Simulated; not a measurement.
Input

```yaml
crystal:
  lattice:
    - [2.2668170921, 0.0, 0.0]
    - [0.0, 2.2668170921, 0.0]
    - [0.0, 0.0, 2.2668170921]
  atoms:
    - { symbol: Co, position: [0.0, 0.0, 0.0], spin: 1.944 }
hamiltonian:
  xc: rpbe
  pseudopotentials:
    kind: paw
    paw:
      Co: "pseudopotentials/Co.paw"
basis:
  ecutwfc: 420
  fft_grid_basis: typed
kpoints:
  mp_grid: { grid: [15, 15, 15], shift: [0, 0, 0] }
magnetization:
  spin_polarized: true
scf:
  occupations: { method: fermi_dirac, width: 0.05 }
  lower_state_search: "off"
output:
  stress: true
```

Output

```
Engine: dft, aarch64-unknown-linux-gnu
Pseudopotentials: kind: paw
Pseudopotential: Co, paw, valence charge 17, recommended cutoff 420 eV (normal) 
Functional definition: RPBE
  parameter kappa = 0.804
  parameter beta = 0.06672455060314922
  exchange = rpbe_x(kappa = kappa, mu = beta*pi^2/3)
  correlation = pbe_c(beta = beta)
Crystal: 1 atoms, lattice volume = 11.648 Å³
Basis set: ecut = 420 eV, 251 PW (Γ)
Bands: 14, of which v1, the nominal top of the filled ones, is band 9 counted from 1 (8 counted from 0)
Symmetry: 48 space group operations
Space group: Pm-3m (ITA 221), of the structure as read, at distance tolerance 2.3e-5 Å
Magnetic group: BNS 221.92 (UNI 1594), of the structure as read, at distance tolerance 2.3e-5 Å
k-points: 120 of 3375
Non-local potential: Co, projectors of the file, l = 0: 3, l = 1: 2, l = 2: 3, l = 3: 1
PAW form: soft (Blöchl's): semilocal exchange-correlation on the pseudo side does not see the compensation charge
PAW frozen core: Co, regenerated for the run's functional, and the local potential with it (the file was generated under x = pbe(κ = 0.804, μ = 0.2195149727645171), c = pbe(β = 0.06672455060314922))
PAW one-centre angular grid: Co, 590 points (default); XC on 64 Gauss nodes
Initial density: superposition of atomic densities (chi_scale 0.1, normalization cell)
Starting moments: Σ|m| = 1.944 μB on 1 of 1 site
Initial wavefunctions: pseudopotential atomic-orbital guess
Functional: x = rpbe, c = pbe(β = 0.06672455060314922)
iter 1 solved again at ethr=3.58e-4 eV; its pass at ethr=3.10e-3 eV (dr2=6.08e-2 eV) is discarded
SCF iter   1: F=—  HF=-5130.089404 eV  |F-HF|=—  |Δ(HF+E_count)|=         —  Δρ=2.87e-2 (↑2.87e-2 ↓2.79e-2)  dr2=6.09e-2  dr2_m=6.57e-2  M=1.734 μB ∫|m|=1.742 μB  β_m=0.30  ethr=3.58e-4  ⟨swp⟩=1.0  Hψ=22091  notcnv=0
SCF iter   2: F=—  HF=-5130.132819 eV  |F-HF|=—  |Δ(HF+E_count)|=   4.34e-2  Δρ=2.39e-2 (↑1.68e-2 ↓2.39e-2)  dr2=1.60e-2  dr2_m=3.83e-2  M=1.733 μB ∫|m|=1.751 μB  β_m=0.30  ethr=3.58e-4  ⟨swp⟩=2.4  Hψ=5539  notcnv=0
SCF iter   3: F=—  HF=-5130.161937 eV  |F-HF|=—  |Δ(HF+E_count)|=   2.91e-2  Δρ=1.76e-2 (↑1.28e-2 ↓1.76e-2)  dr2=6.55e-3  dr2_m=2.22e-2  M=1.729 μB ∫|m|=1.756 μB  β_m=0.30  ethr=9.40e-5  ⟨swp⟩=2.9  Hψ=5507  notcnv=0
SCF iter   4: F=—  HF=-5130.180221 eV  |F-HF|=—  |Δ(HF+E_count)|=   1.83e-2  Δρ=1.24e-2 (↑1.24e-2 ↓1.01e-2)  dr2=5.98e-4  dr2_m=1.34e-2  M=1.726 μB ∫|m|=1.760 μB  β_m=1.00  ethr=3.85e-5  ⟨swp⟩=2.0  Hψ=6328  notcnv=0  defer=1
SCF iter   5: F=—  HF=-5130.192785 eV  |F-HF|=—  |Δ(HF+E_count)|=   1.26e-2  Δρ=3.42e-3 (↑3.42e-3 ↓2.73e-3)  dr2=6.04e-5  dr2_m=9.84e-4  M=1.717 μB ∫|m|=1.775 μB  β_m=1.00  ethr=3.52e-6  ⟨swp⟩=2.0  Hψ=6813  notcnv=0  defer=8
SCF iter   6: F=—  HF=-5130.196870 eV  |F-HF|=—  |Δ(HF+E_count)|=   4.08e-3  Δρ=1.50e-3 (↑1.50e-3 ↓1.20e-3)  dr2=2.73e-5  dr2_m=1.61e-4  M=1.718 μB ∫|m|=1.783 μB  β_m=1.00  ethr=3.55e-7  ⟨swp⟩=2.0  Hψ=6311  notcnv=0  defer=8
SCF iter   7: F=—  HF=-5130.200015 eV  |F-HF|=—  |Δ(HF+E_count)|=   3.15e-3  Δρ=8.04e-4 (↑8.04e-4 ↓7.35e-4)  dr2=1.43e-6  dr2_m=6.16e-5  M=1.721 μB ∫|m|=1.788 μB  β_m=1.00  ethr=1.61e-7  ⟨swp⟩=2.0  Hψ=5654  notcnv=0  defer=8
SCF iter   8: F=—  HF=-5130.201931 eV  |F-HF|=—  |Δ(HF+E_count)|=   1.92e-3  Δρ=5.52e-4 (↑5.52e-4 ↓5.50e-4)  dr2=1.30e-7  dr2_m=3.22e-5  M=1.724 μB ∫|m|=1.792 μB  β_m=0.30  ethr=8.42e-9  ⟨swp⟩=3.1  Hψ=6959  notcnv=0  defer=8
Mixer restart at iter 8: flushing history
spin-set hold released at iteration 8 (site moments contracting): the magnetisation degrees of freedom join the quasi-Newton model from the next iteration; the mixer history was flushed
SCF iter   9: F=—  HF=-5130.203176 eV  |F-HF|=—  |Δ(HF+E_count)|=   1.24e-3  Δρ=8.48e-4 (↑6.35e-4 ↓8.48e-4)  dr2=3.49e-6  dr2_m=5.84e-5  M=1.726 μB ∫|m|=1.795 μB  β_m=0.65  ethr=5.88e-10  ⟨swp⟩=5.1  Hψ=12236  notcnv=0
SCF iter  10: F=—  HF=-5130.204611 eV  |F-HF|=—  |Δ(HF+E_count)|=   1.44e-3  Δρ=1.20e-3 (↑1.20e-3 ↓3.83e-4)  dr2=5.92e-5  dr2_m=5.56e-5  M=1.733 μB ∫|m|=1.804 μB  β_m=0.80  ethr=7.67e-10  ⟨swp⟩=3.5  Hψ=7877  notcnv=0  defer=26
SCF iter  11: F=—  HF=-5130.204676 eV  |F-HF|=—  |Δ(HF+E_count)|=   6.55e-5  Δρ=1.50e-3 (↑7.38e-4 ↓1.50e-3)  dr2=3.10e-4  dr2_m=1.74e-5  M=1.735 μB ∫|m|=1.806 μB  β_m=0.64  ethr=7.67e-10  ⟨swp⟩=3.7  Hψ=7944  notcnv=0  defer=26  recentre
SCF iter  12: F=—  HF=-5130.204611 eV  |F-HF|=—  |Δ(HF+E_count)|=   6.56e-5  Δρ=1.70e-4 (↑1.70e-4 ↓6.11e-5)  dr2=1.94e-6  dr2_m=9.42e-7  M=1.736 μB ∫|m|=1.807 μB  β_m=0.82  ethr=7.67e-10  ⟨swp⟩=3.4  Hψ=7723  notcnv=0  defer=26
SCF iter  13: F=—  HF=-5130.204611 eV  |F-HF|=—  |Δ(HF+E_count)|=   3.23e-7  Δρ=4.99e-5 (↑4.99e-5 ↓3.40e-5)  dr2=3.04e-7  dr2_m=6.19e-8  M=1.736 μB ∫|m|=1.807 μB  β_m=0.91  ethr=7.67e-10  ⟨swp⟩=2.0  Hψ=4667  notcnv=0  defer=26
SCF iter  14: F=-5130.204611 eV  HF=-5130.204611 eV  |F-HF|=5.47e-9  |Δ(HF+E_count)|=   4.24e-8  Δρ=6.90e-6 (↑3.77e-6 ↓6.90e-6)  dr2=5.94e-9  dr2_m=5.84e-10  M=1.736 μB ∫|m|=1.807 μB  ethr=5.88e-10  ⟨swp⟩=2.2  Hψ=11160  notcnv=0
SCF 1 converged in 14 iterations: F = -5130.204611 eV  dr2 = 5.94e-9
SCF converged after 14 iterations
Magnetization: 1.7358 μB (9.3679 up, 7.6321 down)
Absolute magnetization: 1.8070 μB (∫|ρ↑−ρ↓|, with the PAW one-centre terms)
Spin contamination: 0.0191 ħ² per cell (⟨S²⟩ above its minimum at these occupations)
Per-site moments (μB) at R_I (Å): [(1.7454133337694893, 0.9350620504912501)]
Free energy (F): -5130.204611 eV
Harris-Foulkes:  -5130.204611 eV  (|F-HF|=5.47e-9)
Internal energy: -5130.192502 eV  (E = F + TS)
E sigma→0 (E₀):  -5130.198556 eV
Entropy (-TS):   -0.012109 eV (-12.109 meV/atom)
Fermi energy:    17.567464 eV
--- Per-component energies (eV) ---
  E_band       = -267.676054
  E_kinetic    = 455.263046
  E_local      = -3030.810536  (includes V_loc(G=0)·N_el)
  E_nonlocal   = 457.297261
  E_hartree    = 1274.755409
  E_xc         = -158.883722
  E_vxc        = -204.694194  (∫ρ·V_xc dr)
  E_paw        = -1523.365600  (= ΣΔE_a)
  E_vpaw       = -494.248065  (= ΣTr[D̂ρ^β])
  E_aug_tail   = 0.000082  (compensation charges beyond the density's cutoff)
  E_ewald      = -2604.402122
  E_core_change = -0.046320  (= ΣΔE_core)
  E_smearing   = -0.012109  (= −TS)
  E_closure    = -0.000000  (closes the sum)
  Σ components = -5130.204611   (vs F -5130.204611, Δ=0.00e0)
--- Stress (GPa, compression-positive) ---
       21.274657      -0.000000       0.000000
       -0.000000      21.274657       0.000000
        0.000000       0.000000      21.274657
  P = ⅓ Tr σ = 21.2747 GPa (212.747 kbar)
```

Timing: the RPBE equation of state behind this took 1.9 s on 2 threads (processor not recorded). The program was a development build.
